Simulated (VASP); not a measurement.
Write the native input for VASP 6.6.1 that does the following.

```
Task                               : single point
Functional                         : HSE06
Potentials or basis                : VASP PAW PBE potentials, release 64 (Rb_sv, Cl)
Cutoff                             : 520 eV
k mesh                             : 4 × 4 × 4
Occupations                        : gaussian, width 0.01 eV
Spin                               : no spin polarisation
Dipole correction                  : no
Exchange at q = 0                  : truncated
Grid for exact exchange (PRECFOCK) : Normal
Screening parameter                : 0.2079 1/A
Further INCAR settings             : ALGO = Normal; EDIFF = 1e-06; NBANDS = 15
```

Crystal: RbCl.

```
Rb Cl
1.0
     0.00000    3.87611    3.68767
     3.87611    0.00000    3.68767
     3.87611    3.87611    0.00000
Rb Cl
1 1
Direct
  0.00000 0.00000 0.00000
  0.25000 0.25000 0.25000
```

The cell was built by a generator and needn't be a form met in nature.

The cell isn't the ideal one: biaxial_xy strain +5.1%.

One way to write it, as run:

POSCAR

```
RbCl
1.0
    0.0000000000      3.8761117277      3.6876717036
    3.8761117277      0.0000000000      3.6876717036
    3.8761117277      3.8761117277      0.0000000000
Rb Cl
1 1
Direct
    0.0000000000      0.0000000000      0.0000000000
    0.2500000000      0.2500000000      0.2500000000
```

INCAR.step1

```
PREC = Accurate
ENCUT = 520
EDIFF = 1E-5
ISMEAR = 0
SIGMA = 0.01
LREAL = False
LASPH = True
NELM = 100
ALGO = Normal
ISIF = 2
LWAVE = True
LCHARG = False
NBANDS = 15
GGA = PE
```

INCAR.step2

```
PREC = Accurate
ENCUT = 520
EDIFF = 1E-6
ISMEAR = 0
SIGMA = 0.01
LREAL = False
LASPH = True
NELM = 100
ALGO = Normal
ISIF = 2
LWAVE = False
LCHARG = False
GGA = PE
LHFCALC = True
HFSCREEN = 0.2079
PRECFOCK = Normal
NBANDS = 15
ISTART = 1
```

KPOINTS

```
Automatic mesh
0
Gamma
  4 4 4
```

Potentials or basis: VASP PAW PBE potentials, release 64 (Rb_sv, Cl).

Command:

```bash
$ cat potpaw_PBE.64/Rb_sv/POTCAR potpaw_PBE.64/Cl/POTCAR > POTCAR
$ cp INCAR.step1 INCAR
$ mpirun -np 1 vasp_std > vasp.out
$ cp INCAR.step2 INCAR
$ mpirun -np 1 vasp_std > vasp.out
```

Results of the run:

- Pressure: -0.8 GPa
- Band gap on the k mesh: 5.51 eV, indirect (least direct gap 5.60 eV)

Caveat: the PAW data sets were made with another functional, which shifts forces and pressure a little.

Run time: 18 min on 1 thread of Intel(R) Xeon(R) Platinum 8259CL CPU @ 2.50GHz (Skylake/Cascade Lake), on a shared host, peak memory 0.35 GiB.
